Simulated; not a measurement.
The calculation used DFT PBE, scalar-relativistic, plane waves, PAW. All cells share a 420 eV cutoff and Γ-centred k meshes spaced at most about 0.3 Å⁻¹ (about 0.25 or finer for metals, 2π included). No spin polarisation.

Temperature and zero-point effects are left out.

Problem. Order these relaxed structures of Zr₃Al₂N₅ by energy, lowest first, with the energy over the lowest of them.
A.

Space group I4/mmm (No. 139). a = 3.153 Å, b = 3.153 Å, c = 22.216 Å, α = 90.00°, β = 90.00°, γ = 90.00°
| atom | site | symmetry | x | y | z |
| --- | --- | --- | --- | --- | --- |
| Zr | 4e | 4mm | 0.5000 | 0.5000 | 0.2017 |
| Zr | 2b | 4/mmm | 0.5000 | 0.5000 | 0.0000 |
| Al | 4e | 4mm | 0.5000 | 0.5000 | 0.3996 |
| N | 4e | 4mm | 0.5000 | 0.5000 | 0.0979 |
| N | 4e | 4mm | 0.0000 | 0.0000 | 0.1875 |
| N | 2a | 4/mmm | 0.0000 | 0.0000 | 0.0000 |

B.

Space group Immm (No. 71). a = 3.079 Å, b = 4.474 Å, c = 15.747 Å, α = 90.00°, β = 90.00°, γ = 90.00°
| atom | site | symmetry | x | y | z |
| --- | --- | --- | --- | --- | --- |
| Zr | 4i | mm2 | 0.5000 | 0.5000 | 0.8986 |
| Zr | 2a | mmm | 0.0000 | 0.0000 | 0.0000 |
| Al | 4i | mm2 | 0.5000 | 0.5000 | 0.7050 |
| N | 4j | mm2 | 0.5000 | 0.0000 | 0.8854 |
| N | 2d | mmm | 0.0000 | 0.5000 | 0.0000 |
| N | 4j | mm2 | 0.5000 | 0.0000 | 0.7098 |

C.

Space group I4/mmm (No. 139). a = 3.176 Å, b = 3.176 Å, c = 21.717 Å, α = 90.00°, β = 90.00°, γ = 90.00°
```csv
atom,site,symmetry,x,y,z
Zr,2a,4/mmm,0.0000,0.0000,0.0000
Zr,4e,4mm,0.5000,0.5000,0.1035
Al,4e,4mm,0.0000,0.0000,0.2052
N,4e,4mm,0.0000,0.0000,0.1125
N,4e,4mm,0.5000,0.5000,0.2066
N,2b,4/mmm,0.5000,0.5000,0.0000
```

Solution. C (0 meV/atom), B (15 meV/atom), A (93 meV/atom). Counting N atoms around Al and Zr (those within 1.25 times the shortest such distance or 1.15 times the sum of covalent radii, 1.27 where that leaves under three; a plus sign parts nearer from farther groups): C has Zr 6, Al 2+4; B has Zr 6, Al 6; A has Zr 6, Al 1+5. All come from invented guesses.

The k mesh leaves some 4 meV/atom of noise in the energy of each metallic cell. Cells relaxed within their symmetry can be saddle points. Some structure types and database cells were kept out of the candidates from the start, so a known form may be missing.
